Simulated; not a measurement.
Method: DFT PBE, scalar-relativistic, plane waves, PAW. All cells share a 420 eV cutoff and Γ-centred k meshes spaced at most about 0.3 Å⁻¹ (about 0.25 or finer for metals, 2π included). No spin polarisation in the final relaxations.

All energies are static (0 K, no zero-point motion). All come from trial cells, and lower structures may exist.

Question: These unrelaxed guesses for B are each relaxed within their symmetry. Order them by the energy at which they end, lowest first.
1.

```
B
1.0
     2.09446    1.20924    2.66776
    -2.09446    1.20924    2.66776
     0.00000   -2.41847    2.66776
B
6
Direct
  0.13371 0.13371 0.54689
  0.54689 0.13371 0.13371
  0.13371 0.54689 0.13371
  0.45311 0.86629 0.86629
  0.86629 0.86629 0.45311
  0.86629 0.45311 0.86629
```

2.

```
B
1.0
     3.72717   -4.72893    0.00000
     3.72717    4.72893    0.00000
     0.00000    0.00000    2.78418
B
12
Direct
  0.24691 0.34321 0.75000
  0.34321 0.24691 0.25000
  0.58288 0.00475 0.75000
  0.72613 0.27387 0.75000
  0.37869 0.62131 0.75000
  0.27387 0.72613 0.25000
  0.41712 0.99525 0.25000
  0.62131 0.37869 0.25000
  0.75309 0.65679 0.25000
  0.00475 0.58288 0.25000
  0.99525 0.41712 0.75000
  0.65679 0.75309 0.75000
```

3.

```
B
1.0
     2.36433   -1.67260    0.00000
     2.36433    1.67260    0.00000
    -1.22830    0.00000    3.59647
B
5
Cartesian
  2.3643 0.0000 0.0000
  -0.0598 0.0000 2.3557
  3.5601 0.0000 1.2408
  2.3093 0.0000 2.4276
  1.1911 0.0000 1.1689
```

4.

```
B
1.0
     0.00000    2.95884    2.95884
     2.95884    0.00000    2.95884
     2.95884    2.95884    0.00000
B
6
Cartesian
  4.3260 2.9588 2.9588
  1.5917 2.9588 2.9588
  2.9588 4.3260 2.9588
  2.9588 1.5917 2.9588
  2.9588 2.9588 4.3260
  2.9588 2.9588 1.5917
```

Answer: 3 (ends in C2/m, 0 meV/atom), 2 (ends in Cmcm, 145 meV/atom), 1 (ends in R-3m, 189 meV/atom), 4 (ends in Pm-3m, 0.41 eV/atom).

Cells relaxed within their symmetry can be saddle points. The part of the Crystallography Open Database at hand lists B in space groups No. 58, 134, 166; sharing a group (R-3m) doesn't make a cell the listed structure. Some structure types and database cells were kept out of the candidates from the start, so a known form may be missing.

Time and hardware: 4 of the runs behind this (PBE cell relaxation; inputs of 3 to 12 atoms) needed 5.8 s to 2.3 min of wall time each, on one thread of various Arm Neoverse and Intel Xeon processors. Launch command: `dft run input.yaml --threads 1 --pin off --max-ram 2560MiB --backend cpu --events-out ev --progress --plain --runs-dir out`. The hosts were shared with other jobs. The program was a development build.
